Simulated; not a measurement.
**Structure optimisation: manganese, hcp**

All numbers below come from DFT, RPBE, plane waves (420 eV) with PAW, scalar-relativistic. (PAW data from PBE, frozen cores regenerated.)

k-point mesh 14×14×8, Fermi-Dirac smearing 0.05 eV, starting moments 3.00 ×2 μB. Cell and atoms relax.

Starting structure:

```xyz
2
Lattice="2.5518 0.0000 0.0000 -1.2759 2.2099 0.0000 0.0000 0.0000 4.1671" Properties=species:S:1:pos:R:3 pbc="T T T"
Mn    0.0000    1.4733    1.0418
Mn    1.2759    0.7366    3.1253
```

**Question.** What cell does the relaxation end in?

**Answer.** P6_3/mmc with a = 2.497 Å, c = 4.045 Å (c/a = 1.619); 10.92 Å³ per atom against 11.75 at the start (-7.0 %).

**Question.** How much energy does the relaxation gain?

**Answer.** 45.4 meV per atom.

**Question.** Which magnetic state does it end in?

**Answer.** non-magnetic.

Run time: the RPBE relaxation behind this (2 atoms in its input) took 20 s (wall time) on 2 threads of Arm Neoverse V2. The host was shared with other jobs. The program was a development build.
